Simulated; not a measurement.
# PbF4: a relaxation, part 3 of 3

This session takes PbF4 and sets out to find the bulk's equilibrium cell.

DFT PBE, scalar-relativistic, plane waves, PAW. The steps go on from the part before.

**5. Changing settings: xc_grid 1**

File input.yaml:

```yaml
crystal:
  lattice:
    - [-2.1891745581, 2.1891745581, 4.4474363692]
    - [2.1891745581, -2.1891745581, 4.4474363692]
    - [2.1891745581, 2.1891745581, -4.4474363692]
  atoms:
    - { symbol: Pb, position: [0.0, 0.0, 0.0] }
    - { symbol: F, position: [0.5, 0.0, 0.5] }
    - { symbol: F, position: [0.0, 0.5, 0.5] }
    - { symbol: F, position: [0.2234820646, 0.2234820646, 0.0] }
    - { symbol: F, position: [0.7765179354, 0.7765179354, 0.0] }
basis:
  ecutwfc: 420
  xc_grid: 1
kpoints:
  mp_grid: { grid: [10, 10, 10] }
hamiltonian:
  xc: pbe
scf:
  occupations: { method: gaussian, width: 0.02 }
output:
  forces: true
  eigenvalues: true
  stress: true
```

Run with:

```sh
> dft run input.yaml --threads 4 --pin off --max-ram 10240MiB --backend cpu --events-out ev --progress --plain --runs-dir out
```

Log:

```text
Warning: RAYON_NUM_THREADS=4 ignored (pool sized by the plan → 4); use --threads N
Engine: dft, aarch64-unknown-linux-gnu
Pseudopotentials: kind: paw
Pseudopotential: Pb, paw, valence charge 14, recommended cutoff 420 eV (normal), Pb.paw
Pseudopotential: F, paw, valence charge 7, recommended cutoff 420 eV (normal), F.paw
Functional definition: PBE
  parameter kappa = 0.804
  parameter beta = 0.06672455060314922
  exchange = pbe_x(kappa = kappa, mu = beta*pi^2/3)
  correlation = pbe_c(beta = beta)
Crystal: 5 atoms, lattice volume = 85.257 Å³
Basis set: ecut = 420 eV, 1655 PW (Γ)
Bands: 26, of which v1, the nominal top of the filled ones, is band 21 counted from 1 (20 counted from 0)
Symmetry: 16 space group operations
Space group: I4/mmm (ITA 139), of the structure as read, at distance tolerance 4.4e-5 Å
k-points: 102 of 1000
Non-local potential: Pb, projectors of the file, l = 0: 2, l = 1: 2, l = 2: 2, l = 3: 2
Non-local potential: F, projectors of the file, l = 0: 2, l = 1: 2, l = 2: 1
PAW form: soft (Blöchl's): semilocal exchange-correlation on the pseudo side does not see the compensation charge
PAW one-centre angular grid: Pb, 590 points (default); XC on 64 Gauss nodes
PAW one-centre angular grid: F, 110 points (default); XC on 64 Gauss nodes
Initial density: superposition of atomic densities (neutral atoms: chi_scale 0, normalization atom), corrected by the library's trained network
Initial wavefunctions: pseudopotential atomic-orbital guess
Functional: x = pbe(κ = 0.804, μ = 0.2195149727645171), c = pbe(β = 0.06672455060314922)
SCF iter   1: F=—  HF=-15137.930708 eV  |F-HF|=—  |Δ(HF+E_count)|=         —  Δρ=2.68e-3  dr2=1.74e-3  ethr=1.77e-3  ⟨swp⟩=6.8  Hψ=12987  notcnv=0
preconditioner: auto → none  [insulator: Δε(μ)=2.042 eV  Ē_g=17.522 eV  σ=0.020 eV  W_gap=1.00  n_scr=14 (ndim 8)  ℏωp=26.1 eV  f_vac=0.256  D(μ)=0.00/eV (n_scr^D=0)  ε∞_Penn≈3.2]
SCF iter   2: F=—  HF=-15137.932470 eV  |F-HF|=—  |Δ(HF+E_count)|=   1.76e-3  Δρ=1.23e-3  dr2=7.97e-4  ethr=4.15e-6  ⟨swp⟩=2.2  Hψ=5898  notcnv=0  defer=102
SCF iter   3: F=—  HF=-15137.932508 eV  |F-HF|=—  |Δ(HF+E_count)|=   3.86e-5  Δρ=1.22e-3  dr2=6.73e-4  ethr=1.90e-6  ⟨swp⟩=2.0  Hψ=4275  notcnv=0
automatic band count: iteration 3 solves 25 bands in place of 26: the levels show a gap, and the empty bands left out lie too high to hold charge; the band table lists the bands solved (type scf.n_extra_bands for more)
SCF iter   4: F=—  HF=-15137.932421 eV  |F-HF|=—  |Δ(HF+E_count)|=   8.78e-5  Δρ=8.08e-5  dr2=3.23e-6  ethr=1.60e-6  ⟨swp⟩=2.1  Hψ=3670  notcnv=0
SCF iter   5: F=—  HF=-15137.932421 eV  |F-HF|=—  |Δ(HF+E_count)|=   2.81e-8  Δρ=4.30e-5  dr2=6.56e-7  ethr=7.70e-9  ⟨swp⟩=2.0  Hψ=4377  notcnv=0
SCF iter   6: F=-15137.932421 eV  HF=-15137.932421 eV  |F-HF|=1.13e-7  |Δ(HF+E_count)|=   5.18e-7  Δρ=1.20e-5  dr2=4.46e-8  ethr=2.38e-10  ⟨swp⟩=4.4  Hψ=13147  notcnv=0
SCF 1 converged in 6 iterations: F = -15137.932421 eV  dr2 = 4.46e-8
SCF converged after 6 iterations
Free energy (F): -15137.932421 eV
Harris-Foulkes:  -15137.932421 eV  (|F-HF|=1.13e-7)
Internal energy: -15137.932421 eV  (E = F + TS)
E sigma→0 (E₀):  -15137.932421 eV
Fermi energy:    1.099443 eV
--- Per-component energies (eV) ---
  E_band       = -334.481014
  E_kinetic    = 1110.869580
  E_local      = -4070.252659  (includes V_loc(G=0)·N_el)
  E_nonlocal   = 649.671424
  E_hartree    = 1562.870639
  E_xc         = -531.774744
  E_vxc        = -531.648276  (∫ρ·V_xc dr)
  E_paw        = -11220.305227  (= ΣΔE_a)
  E_vpaw       = -618.871531  (= ΣTr[D̂ρ^β])
  E_aug_tail   = 0.008118  (compensation charges beyond the density's cutoff)
  E_ewald      = -2639.019553
  E_smearing   = -0.000000  (= −TS)
  E_closure    = -0.000000  (closes the sum)
  Σ components = -15137.932421   (vs F -15137.932421, Δ=0.00e0)
--- Forces (eV/Å), atoms counted from 1 ---
  atom   1  Pb    -0.00000000     0.00000000     0.00000000
  atom   2  F      0.00000000     0.00000000    -0.00000000
  atom   3  F      0.00000000     0.00000000     0.00000000
  atom   4  F      0.00000000     0.00000000     0.00084418
  atom   5  F      0.00000000    -0.00000000    -0.00084418
  max |Σ_I F_I| component: 2.17e-19 eV/Å
--- Stress (GPa, compression-positive) ---
        0.000987       0.000000       0.000000
        0.000000       0.000987       0.000000
        0.000000       0.000000       0.034863
  P = ⅓ Tr σ = 0.0123 GPa (0.123 kbar)
--- Band table (eV; the first three rows and the last of 102) ---
  k-point 0: bands = ["-20.5145", "-20.3082", "-20.2552", "-19.6328", "-13.9349", "-13.9349", "-13.9344", "-13.2935", "-13.2876", "-3.8636", "-3.5921", "-3.5921", "-2.7361", "-0.9209", "-0.9209", "-0.8620", "-0.6998", "-0.6270", "-0.6270", "-0.1718", "-0.1718", "2.1174", "10.5236", "11.7382", "11.7382"]
  k-point 1: bands = ["-20.4847", "-20.2881", "-20.2464", "-19.6392", "-13.9389", "-13.9373", "-13.9367", "-13.4006", "-13.3210", "-4.7986", "-3.3744", "-2.6943", "-2.6306", "-0.9792", "-0.9704", "-0.8817", "-0.7137", "-0.5608", "-0.5305", "-0.2710", "-0.1698", "2.3117", "10.5112", "11.4106", "11.8125"]
  k-point 2: bands = ["-20.4084", "-20.2338", "-20.2197", "-19.6560", "-13.9507", "-13.9435", "-13.9413", "-13.6699", "-13.4124", "-5.7090", "-2.7923", "-2.5799", "-1.6932", "-1.1370", "-1.1160", "-0.7760", "-0.7464", "-0.4947", "-0.3938", "-0.3911", "-0.1671", "2.8637", "10.3135", "10.5890", "11.9829"]
  k-point 101: bands = ["-20.4461", "-20.3096", "-20.1955", "-19.7759", "-13.9341", "-13.9307", "-13.9307", "-13.2935", "-13.2802", "-4.0934", "-3.6613", "-3.6613", "-2.2325", "-1.1919", "-1.0064", "-1.0064", "-0.8080", "-0.5952", "-0.5952", "-0.0337", "-0.0337", "2.6560", "9.6980", "11.8305", "11.9746"]
```

Wall time 2.5 s (4 threads of Arm Neoverse V2, shared host); peak memory 0.47 GiB.

```
    run     ending  energy change  pressure (GPa)  gap (eV)  force (eV/Å)  cycles   time
 step 4  converged              0             0.0      2.04          0.00       -   44 s
variant  converged   0.0 meV/atom             0.0      2.04          0.00       6  2.5 s
```

Changing the numerical grids leaves the energy as it was (0.0 meV/atom).

**6. Outcome**

This closing draws on all 3 parts. Changes of volume or cell count from the first structure of part 1.

| quantity | value |
| --- | --- |
| bulk: relaxed cell (conventional) | a = 4.378 Å, b = 4.378 Å, c = 8.895 Å, α = 90.00°, β = 90.00°, γ = 90.00° |
| bulk: space group (0.01 Å) | I4/mmm (No. 139) |
| bulk: volume | 17.05 Å³/atom |
| bulk: formation energy (elements from runs with the same settings, not shown) | -1.83 eV/atom |

In words: The bulk cell grew by 17.7 % in volume on relaxing. These runs have no spin-orbit coupling; with Pb it would split and shift bands.
